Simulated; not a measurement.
An input:

```yaml
crystal:
  lattice:
    - [-1.582483264, 1.582483264, 1.582483264]
    - [1.582483264, -1.582483264, 1.582483264]
    - [1.582483264, 1.582483264, -1.582483264]
  atoms:
    - { symbol: Pt, position: [0.0, 0.0, 0.0] }
hamiltonian:
  xc: pbe
  pseudopotentials:
    kind: paw
    paw:
      Pt: "pseudopotentials/Pt.paw"
basis:
  ecutwfc: 420
  fft_grid_basis: typed
kpoints:
  mp_grid: { grid: [7, 7, 7], shift: [0, 0, 0] }
magnetization:
  spin_polarized: false
scf:
  occupations: { method: fermi_dirac, width: 0.1 }
```

and its output:

```
Engine: dft, aarch64-unknown-linux-gnu
Pseudopotentials: kind: paw
Pseudopotential: Pt, paw, valence charge 18, recommended cutoff 420 eV (normal) 
Functional definition: PBE
  parameter kappa = 0.804
  parameter beta = 0.06672455060314922
  exchange = pbe_x(kappa = kappa, mu = beta*pi^2/3)
  correlation = pbe_c(beta = beta)
Crystal: 1 atoms, lattice volume = 15.852 Å³
Basis set: ecut = 420 eV, 321 PW (Γ)
Bands: 13, of which v1, the nominal top of the filled ones, is band 9 counted from 1 (8 counted from 0)
Symmetry: 48 space group operations
Space group: Im-3m (ITA 229), of the structure as read, at distance tolerance 2.5e-5 Å
k-points: 20 of 343
Non-local potential: Pt, projectors of the file, l = 0: 3, l = 1: 2, l = 2: 2, l = 3: 1
PAW form: soft (Blöchl's): semilocal exchange-correlation on the pseudo side does not see the compensation charge
PAW one-centre angular grid: Pt, 590 points (default); XC on 64 Gauss nodes
Initial density: superposition of atomic densities (neutral atoms: chi_scale 0, normalization atom), corrected by the library's trained network
Initial wavefunctions: pseudopotential atomic-orbital guess
Functional: x = pbe(κ = 0.804, μ = 0.2195149727645171), c = pbe(β = 0.06672455060314922)
SCF iter   1: F=—  HF=-12522.964556 eV  |F-HF|=—  |Δ(HF+E_count)|=         —  Δρ=6.29e-3  dr2=1.17e-3  ethr=1.77e-3  ⟨swp⟩=4.9  Hψ=1398  notcnv=0
SCF iter   2: F=—  HF=-12522.965111 eV  |F-HF|=—  |Δ(HF+E_count)|=   5.56e-4  Δρ=2.99e-3  dr2=2.59e-4  ethr=6.48e-6  ⟨swp⟩=1.8  Hψ=477  notcnv=0
SCF iter   3: F=—  HF=-12522.965243 eV  |F-HF|=—  |Δ(HF+E_count)|=   1.31e-4  Δρ=2.40e-4  dr2=6.02e-6  ethr=1.44e-6  ⟨swp⟩=2.3  Hψ=363  notcnv=0
SCF iter   4: F=—  HF=-12522.965242 eV  |F-HF|=—  |Δ(HF+E_count)|=   3.80e-7  Δρ=6.79e-5  dr2=3.15e-7  ethr=3.34e-8  ⟨swp⟩=2.5  Hψ=431  notcnv=0
iter 5 did not close the SCF: its close was put off for the readings that it lacked (scf_convergence_deferred on its scf_iter line)
SCF iter   5: F=-12522.965243 eV  HF=-12522.965243 eV  |F-HF|=9.42e-10  |Δ(HF+E_count)|=   1.56e-7  Δρ=1.31e-5  dr2=1.13e-8  ethr=1.75e-9  ⟨swp⟩=2.1  Hψ=359  notcnv=0
SCF iter   6: F=-12522.965243 eV  HF=-12522.965243 eV  |F-HF|=7.46e-10  |Δ(HF+E_count)|=   4.95e-9  Δρ=4.32e-6  dr2=1.72e-9  ethr=6.27e-11  ⟨swp⟩=1.0  Hψ=728  notcnv=0
SCF 1 converged in 6 iterations: F = -12522.965243 eV  dr2 = 1.72e-9
SCF converged after 6 iterations
Free energy (F): -12522.965243 eV
Harris-Foulkes:  -12522.965243 eV  (|F-HF|=7.46e-10)
Internal energy: -12522.936531 eV  (E = F + TS)
E sigma→0 (E₀):  -12522.950887 eV
Entropy (-TS):   -0.028712 eV (-28.712 meV/atom)
Fermi energy:    21.740367 eV
--- Per-component energies (eV) ---
  E_band       = -151.050952
  E_kinetic    = 637.014523
  E_local      = -1527.131705  (includes V_loc(G=0)·N_el)
  E_nonlocal   = 199.956620
  E_hartree    = 565.017774
  E_xc         = -261.495480
  E_vxc        = -302.447734  (∫ρ·V_xc dr)
  E_paw        = -9453.996858  (= ΣΔE_a)
  E_vpaw       = -288.479992  (= ΣTr[D̂ρ^β])
  E_aug_tail   = 0.000195  (compensation charges beyond the density's cutoff)
  E_ewald      = -2682.301600
  E_smearing   = -0.028712  (= −TS)
  E_closure    = -0.000000  (closes the sum)
  Σ components = -12522.965243   (vs F -12522.965243, Δ=0.00e0)
```

Command:

```sh
dft run input.yaml --threads 4 --pin off --max-ram 8192MiB --backend cpu --events-out ev --progress --plain --runs-dir out
```

On 4 threads of Arm Neoverse V1 (shared host) this took about 0.22 s of wall time and 0.46 s of CPU time, with 0.24 GiB at the peak.
